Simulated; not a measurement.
All numbers below come from DFT PBE, scalar-relativistic, plane waves, PAW. Each cell gets a short relaxation within its symmetry: 420 eV, a coarse mesh through Γ, smearing of 0.2 eV, at most 16 steps to 0.08 eV/Å and 0.8 GPa. No spin polarisation. Energies are free energies per atom, good to about 0.1 eV/atom between metallic cells, end volumes are rough, and groups of ends are read at 0.1 Å.

Two unrelaxed guesses for In6As:

A.

```
In As
1.0
     6.02457    0.00000    0.00000
    -3.01229    5.21743    0.00000
     0.00000    0.00000    5.52926
In As
6 1
Direct
  0.30361 0.30361 0.26629
  0.00000 0.69639 0.26629
  0.69639 0.00000 0.26629
  0.00000 0.30361 0.73371
  0.30361 0.00000 0.73371
  0.69639 0.69639 0.73371
  0.00000 0.00000 0.50000
```

B.

```
In As
1.0
     6.31918    0.00000    0.00000
    -3.15959    5.47257    0.00000
     0.00000    0.00000    5.83878
In As
6 1
Direct
  0.33300 0.00000 0.25000
  0.00000 0.33300 0.25000
  0.66700 0.66700 0.25000
  0.00000 0.66700 0.75000
  0.66700 0.00000 0.75000
  0.33300 0.33300 0.75000
  0.00000 0.00000 0.00000
```

**Question.** Which is lower as given, and which after relaxing?

**Answer.** As given, B is lower by 1.10 eV/atom. Relaxed, both fall into the same structure. A goes from P-31m at 24.8 Å³/atom to P-31m at 27.7 Å³/atom and gains 1.29 eV/atom. B goes from P-31m at 28.8 Å³/atom to P-31m at 27.6 Å³/atom and gains 0.19 eV/atom. The closest pair in A goes from In–As at 2.24 Å to In–As at 2.81 Å. The closest pair in B goes from In–As at 2.56 Å to In–As at 2.80 Å. At the end, in A: In is surrounded by 1 As at 2.81 Å and 6 In at 3.18–3.35 Å; As has 6 In at 2.81 Å.

Time and hardware: of two of the runs behind this (PBE cell relaxation; inputs of 7 atoms), the shorter took 40 s of wall time and the longer 53 s, on one thread of Intel Xeon at 2.7 GHz. Launch command: `dft run input.yaml --threads 1 --pin off --max-ram 2560MiB --backend cpu --events-out ev --progress --plain --runs-dir out`. The hosts were shared with other jobs. The program was a development build.
